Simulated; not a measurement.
An input:

```yaml
crystal:
  lattice:
    - [2.8810145211, 0.0, 0.0]
    - [-1.4405072605, 2.495031764, 0.0]
    - [0.0, 0.0, 9.5927967096]
  atoms:
    - { symbol: Au, position: [0.0, 1.0, 0.0] }
    - { symbol: Au, position: [0.0, 1.0, 0.5] }
    - { symbol: Au, position: [0.3333333333, 0.6666666667, 0.25] }
    - { symbol: Au, position: [0.6666666667, 0.3333333333, 0.75] }
hamiltonian:
  xc: lda
  pseudopotentials:
    kind: paw
    paw:
      Au: "pseudopotentials/Au.paw"
basis:
  ecutwfc: 420
  fft_grid_basis: typed
kpoints:
  mp_grid: { grid: [14, 14, 4], shift: [0, 0, 0] }
magnetization:
  spin_polarized: false
scf:
  occupations: { method: fermi_dirac, width: 0.1 }
  lower_state_search: "off"
output:
  stress: true
```

Terminal output

```
Warning: the record states the generating functional pbe (its physics header spells it `PBE`), which answers neither for hamiltonian.xc's functional nor for the lda family's — results may be inconsistent (PPs are generated against a specific XC)
Engine: dft, x86_64-unknown-linux-gnu
Pseudopotentials: kind: paw
Pseudopotential: Au, paw, valence charge 19, recommended cutoff 420 eV (normal) 
Functional definition: SPW92
  exchange = slater_x
  correlation = pw_c
Crystal: 4 atoms, lattice volume = 68.955 Å³
Basis set: ecut = 420 eV, 1365 PW (Γ)
Bands: 43, of which v1, the nominal top of the filled ones, is band 38 counted from 1 (37 counted from 0)
Symmetry: 24 space group operations
Space group: P63/mmc (ITA 194), of the structure as read, at distance tolerance 4.1e-5 Å
k-points: 72 of 784
Non-local potential: Au, projectors of the file, l = 0: 3, l = 1: 2, l = 2: 2, l = 3: 1
PAW form: soft (Blöchl's): semilocal exchange-correlation on the pseudo side does not see the compensation charge
PAW frozen core: Au, regenerated for the run's functional, and the local potential with it (the file was generated under x = pbe(κ = 0.804, μ = 0.2195149727645171), c = pbe(β = 0.06672455060314922))
PAW one-centre angular grid: Au, 590 points (default); XC on 64 Gauss nodes
Initial density: superposition of atomic densities (neutral atoms: chi_scale 0, normalization atom), corrected by the library's trained network
Initial wavefunctions: pseudopotential atomic-orbital guess
Functional: x = slater, c = lda
SCF iter   1: F=—  HF=-51459.763833 eV  |F-HF|=—  |Δ(HF+E_count)|=         —  Δρ=8.43e-3  dr2=3.28e-2  ethr=1.77e-3  ⟨swp⟩=5.6  Hψ=9541  notcnv=0
SCF iter   2: F=—  HF=-51459.757878 eV  |F-HF|=—  |Δ(HF+E_count)|=   5.96e-3  Δρ=4.03e-3  dr2=6.03e-3  ethr=4.32e-5  ⟨swp⟩=2.3  Hψ=5264  notcnv=0
SCF iter   3: F=—  HF=-51459.755730 eV  |F-HF|=—  |Δ(HF+E_count)|=   2.15e-3  Δρ=6.61e-4  dr2=1.13e-4  ethr=7.94e-6  ⟨swp⟩=2.0  Hψ=4239  notcnv=0
SCF iter   4: F=—  HF=-51459.755721 eV  |F-HF|=—  |Δ(HF+E_count)|=   8.90e-6  Δρ=9.64e-5  dr2=4.38e-6  ethr=1.49e-7  ⟨swp⟩=2.1  Hψ=5365  notcnv=0
SCF iter   5: F=—  HF=-51459.755721 eV  |F-HF|=—  |Δ(HF+E_count)|=   3.49e-7  Δρ=1.99e-5  dr2=7.81e-7  ethr=5.77e-9  ⟨swp⟩=2.1  Hψ=5616  notcnv=0
SCF iter   6: F=—  HF=-51459.755721 eV  |F-HF|=—  |Δ(HF+E_count)|=   1.39e-7  Δρ=1.02e-5  dr2=1.16e-7  ethr=1.03e-9  ⟨swp⟩=2.2  Hψ=3758  notcnv=0
SCF iter   7: F=-51459.755721 eV  HF=-51459.755721 eV  |F-HF|=6.66e-9  |Δ(HF+E_count)|=   3.74e-8  Δρ=2.58e-6  dr2=9.07e-9  ethr=1.32e-10  ⟨swp⟩=4.0  Hψ=10238  notcnv=0
SCF 1 converged in 7 iterations: F = -51459.755721 eV  dr2 = 9.07e-9
SCF converged after 7 iterations
Free energy (F): -51459.755721 eV
Harris-Foulkes:  -51459.755721 eV  (|F-HF|=6.66e-9)
Internal energy: -51459.710737 eV  (E = F + TS)
E sigma→0 (E₀):  -51459.733229 eV
Entropy (-TS):   -0.044984 eV (-11.246 meV/atom)
Fermi energy:    19.889634 eV
--- Per-component energies (eV) ---
  E_band       = -878.233292
  E_kinetic    = 2418.531079
  E_local      = -6910.564465  (includes V_loc(G=0)·N_el)
  E_nonlocal   = 325.580764
  E_hartree    = 2927.767059
  E_xc         = -906.166224
  E_vxc        = -1099.163982  (∫ρ·V_xc dr)
  E_paw        = -37693.641656  (= ΣΔE_a)
  E_vpaw       = -1468.150999  (= ΣTr[D̂ρ^β])
  E_aug_tail   = 0.005315  (compensation charges beyond the density's cutoff)
  E_ewald      = -11623.313479
  E_core_change = 2.090871  (= ΣΔE_core)
  E_smearing   = -0.044984  (= −TS)
  E_closure    = -0.000000  (closes the sum)
  Σ components = -51459.755721   (vs F -51459.755721, Δ=0.00e0)
--- Stress (GPa, compression-positive) ---
       -6.595547      -0.000000       0.000000
       -0.000000      -6.595547       0.000000
        0.000000       0.000000      -6.822548
  P = ⅓ Tr σ = -6.6712 GPa (-66.712 kbar)
```

Launched by

```sh
dft run input.yaml --threads 2 --pin off --max-ram 5120MiB --backend cpu --events-out ev --progress --plain --runs-dir out
```

On 2 threads of AMD EPYC 9R45 96-Core Processor (Zen 5) (shared host) this took about 1.4 s of wall time and 2.6 s of CPU time.
